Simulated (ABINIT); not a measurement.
Runs of ABINIT 10.8.3 (patched build) on RuN. Symmetry: F-43m, No. 216, cubic system. Conventional cell: a = 4.895 Å, b = 4.895 Å, c = 4.895 Å, α = 90.00°, β = 90.00°, γ = 90.00°. Ru (site symmetry -43m) is surrounded by 4 N at 2.12 Å. N (site symmetry -43m) has 4 Ru at 2.12 Å as nearest neighbours. The cell comes from a database or a generator and needn't be the stable form of this composition.

| level | potentials or basis | spin | fixed moment (μB) | cutoff (eV) | fine-grid cutoff | gap on the mesh (eV) | moment (μB) |
| --- | --- | --- | --- | --- | --- | --- | --- |
| LDA+U | JTH PAW LDA v2.0 | collinear, ferromagnetic start | - | 680 | 1278.94 eV | none | 3.81 |
| PBEsol+U | JTH PAW PBE v2.0 | collinear, ferromagnetic start | - | 680 | 1278.94 eV | none | (a) |
| r2SCAN+U | JTH PAW PBE v2.0 | collinear, ferromagnetic start | 1.0 | 653 | 1251.72 eV | - | 1.00 |
| r2SCAN+U | JTH PAW PBE v2.0 | off | - | 653 | 1251.72 eV | none | - |

Alike in all rows: task single point; Ru d U = 7 eV; cell as given; k mesh 7 × 7 × 7; smearing gaussian 0.05 eV.

Q: Fill in the values left out.

A: (a) 3.90.

Caveats: the moment is held away from its start (some runs); the total moment is fixed, so each spin has its own Fermi level (some runs); U without spin polarisation on a metal has little footing (some runs).

A k mesh can miss the band edges, and the runs leave out spin-orbit coupling on Ru.

A gap of «none» marks a metal or a gap under the smearing width.

Wall time of the runs with 2 atoms in the input: LDA+U single point, 32 s; PBEsol+U single point, 65 s; r2SCAN+U single point (2 runs), 66 s to 3.5 min each. They ran on one thread of Arm Neoverse V1. Launch command: `abinit run.abi > log 2>&1`. Each time covers all that its run computed. The hosts were shared with other jobs.
